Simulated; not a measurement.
Input, command and steps of a relaxation.

```yaml
crystal:
  lattice:
    - [4.9416224767, 0.0, 0.0]
    - [0.0, 4.9416224767, 0.0]
    - [0.0, 0.0, 4.9416224767]
  atoms:
    - { symbol: Ca, position: [0.5, 0.0, 0.0] }
    - { symbol: Ca, position: [0.0, 0.5, 0.0] }
    - { symbol: Ca, position: [0.0, 0.0, 0.5] }
    - { symbol: Fe, position: [0.0, 0.0, 0.0], spin: 1.05 }
basis:
  ecutwfc: 420
kpoints:
  mp_grid: { grid: [4, 4, 4] }
hamiltonian:
  xc: pbe
scf:
  occupations: { method: gaussian, width: 0.1 }
  lower_state_search: "off"
output:
  forces: true
  stress: true
  eigenvalues: true
  populations: true
magnetization:
  spin_polarized: true
relax:
  adjacent_minimum: "off"
  f_tol: 0.04
  max_steps: 70
  cell: { stress_tol: 0.4 }
```

```bash
dft run input.yaml --threads 1 --pin off --max-ram 2560MiB --backend cpu --events-out ev --progress --plain --runs-dir out
```

Computed with an electronic-structure code, DFT PBE, scalar-relativistic, plane waves, PAW.

Of 7 frames 6 are shown, positions in Å and forces in eV/Å; the SCF threshold varies from step to step. Steps run on the plane waves of an earlier cell, with a Pulay correction in the pressure. The basis is chosen afresh for the last frame, the zero of the energies, and at times for earlier ones too; energy and pressure step there, also at an unchanged geometry. Here that happened at step 5 (-15 meV/atom, 0.7 GPa); the frames before carry an error of that size.

```xyz
4
Lattice="4.9416 0.0000 0.0000 0.0000 4.9416 0.0000 0.0000 0.0000 4.9416" Properties=species:S:1:pos:R:3:forces:R:3 pbc="T T T" step=1 free_energy_over_end_meV_per_atom=301.75 pressure_GPa=9.49
Ca    2.4708    0.0000    0.0000    0.0000    0.0000    0.0000
Ca    0.0000    2.4708    0.0000    0.0000    0.0000    0.0000
Ca    0.0000    0.0000    2.4708    0.0000    0.0000    0.0000
Fe    0.0000    0.0000    0.0000    0.0000    0.0000    0.0000
4
Lattice="5.1825 0.0000 0.0000 0.0000 5.1825 0.0000 0.0000 0.0000 5.1825" Properties=species:S:1:pos:R:3:forces:R:3 pbc="T T T" step=2 free_energy_over_end_meV_per_atom=106.02 pressure_GPa=4.47
Ca    2.5913    0.0000    0.0000    0.0000    0.0000    0.0000
Ca    0.0000    2.5913    0.0000    0.0000    0.0000    0.0000
Ca    0.0000    0.0000    2.5913    0.0000    0.0000    0.0000
Fe    0.0000    0.0000    0.0000    0.0000    0.0000    0.0000
4
Lattice="5.4234 0.0000 0.0000 0.0000 5.4234 0.0000 0.0000 0.0000 5.4234" Properties=species:S:1:pos:R:3:forces:R:3 pbc="T T T" step=3 free_energy_over_end_meV_per_atom=24.70 pressure_GPa=0.98
Ca    2.7117    0.0000    0.0000    0.0000    0.0000    0.0000
Ca    0.0000    2.7117    0.0000    0.0000    0.0000    0.0000
Ca    0.0000    0.0000    2.7117    0.0000    0.0000    0.0000
Fe    0.0000    0.0000    0.0000    0.0000    0.0000    0.0000
4
Lattice="5.4998 0.0000 0.0000 0.0000 5.4998 0.0000 0.0000 0.0000 5.4998" Properties=species:S:1:pos:R:3:forces:R:3 pbc="T T T" step=4 free_energy_over_end_meV_per_atom=19.15 pressure_GPa=0.08
Ca    2.7499    0.0000    0.0000    0.0000    0.0000    0.0000
Ca    0.0000    2.7499    0.0000    0.0000    0.0000    0.0000
Ca    0.0000    0.0000    2.7499    0.0000    0.0000    0.0000
Fe    0.0000    0.0000    0.0000    0.0000    0.0000    0.0000
4
Lattice="5.4998 0.0000 0.0000 0.0000 5.4998 0.0000 0.0000 0.0000 5.4998" Properties=species:S:1:pos:R:3:forces:R:3 pbc="T T T" step=5 free_energy_over_end_meV_per_atom=4.53 pressure_GPa=0.76
Ca    2.7499    0.0000    0.0000    0.0000    0.0000    0.0000
Ca    0.0000    2.7499    0.0000    0.0000    0.0000    0.0000
Ca    0.0000    0.0000    2.7499    0.0000    0.0000    0.0000
Fe    0.0000    0.0000    0.0000    0.0000    0.0000    0.0000
4
Lattice="5.5655 0.0000 0.0000 0.0000 5.5655 0.0000 0.0000 0.0000 5.5655" Properties=species:S:1:pos:R:3:forces:R:3 pbc="T T T" step=7 free_energy_over_end_meV_per_atom=0.00 pressure_GPa=0.22
Ca    2.7828    0.0000    0.0000    0.0000    0.0000    0.0000
Ca    0.0000    2.7828    0.0000    0.0000    0.0000    0.0000
Ca    0.0000    0.0000    2.7828    0.0000    0.0000    0.0000
Fe    0.0000    0.0000    0.0000    0.0000    0.0000    0.0000
```

The start puts this composition into another compound's structure type, which needn't suit it. The cell swells from 30.2 to 43.1 Å³ an atom, so the end can be far from any stable crystal. At the end the space group is Pm-3m (tolerance 0.05 Å).

Time: 50 s on 1 thread of Arm Neoverse V2 (shared host), peak memory 0.44 GiB.

The k mesh is coarse. Only parallel moments were tried here.